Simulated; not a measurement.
# Does the screen's order of Pr₄Sb cells survive refinement?

All numbers below come from DFT PBE, scalar-relativistic, plane waves, PAW, and for the lanthanide a 4f-in-core norm-conserving potential. Each cell gets a short relaxation within its symmetry: 660 eV, a coarse mesh through Γ, smearing of 0.2 eV, at most 16 steps to 0.08 eV/Å and 0.8 GPa. No spin polarisation. Energies are free energies per atom, good to about 0.1 eV/atom between metallic cells, end volumes are rough, and groups of ends are read at 0.1 Å.

The best distinct ends for Pr₄Sb, in the order of the screen (coordination counts Pr atoms around Sb (those within 1.25 times the shortest such distance or 1.15 times the sum of covalent radii, 1.27 where that leaves under three)):

```tsv
cell	form	sites	coordination	k mesh	V (Å³/atom)	ΔF (meV/atom)
1	Cmmm	Pr 4i, 4h; Sb 2a	Sb 6	3×3×4	39.3	0
2	I4/mmm	Pr 4e, 4c; Sb 2a	Sb 6	4×4×4	38.8	9
3	I4/mmm	Pr 8g; Sb 2b	Sb 8	4×4×4	37.5	46
4	P4/mmm	Pr 4k; Sb 1a	Sb 8	3×3×3	39.0	69
5	Im-3m	Pr 8c; Sb 2a	Sb 8	3×3×3	39.8	113
```

Each was then relaxed again at the same cutoff on a converged mesh (about 0.25 Å⁻¹ or finer for metals, 0.3 Å⁻¹ for insulators) with narrower smearing and tight tolerances.

Q: Does the order hold, and how far do the energies move?

A: The order holds; relative to cell 1, the largest shift is 78 meV/atom, for cell 4.

| cell | k mesh | smearing (eV) | V (Å³/atom) | ΔE (meV/atom) | shift from the screen (meV/atom) | gap on mesh (eV) |
| --- | --- | --- | --- | --- | --- | --- |
| 1 | 6×6×8 | 0.10 | 38.9 | 0 | 0 | 0.00 |
| 2 | 8×8×8 | 0.10 | 38.6 | 64 | 55 | 0.00 |
| 3 | 10×10×10 | 0.10 | 37.5 | 97 | 51 | 0.00 |
| 4 | 6×6×8 | 0.10 | 38.5 | 146 | 77 | 0.00 |
| 5 | 6×6×6 | 0.10 | 39.3 | 161 | 48 | 0.00 |

Energies count from cell 1; meshes are those of each computed cell. The screen's values are free energies at wide smearing, which favour metallic cells; the refined ones are extrapolated to zero smearing.

For metals, differences of a few meV/atom aren't resolved. Spin–orbit coupling, which can matter for Sb, is left out. Some candidate types were left out of the draw beforehand, so a known form may be missing.

The lanthanide is trivalent by construction, without f bands, f moments or other valences.

Cost: 10 of the runs behind this (PBE cell relaxation; inputs of 5 atoms) took 13 s to 10 min of wall time each (median 83 s), on one thread of Arm Neoverse V2. Launch command: `dft run input.yaml --threads 1 --pin off --max-ram 2816MiB --backend cpu --events-out ev --progress --plain --runs-dir out`. The hosts were shared with other jobs. The program was a development build.
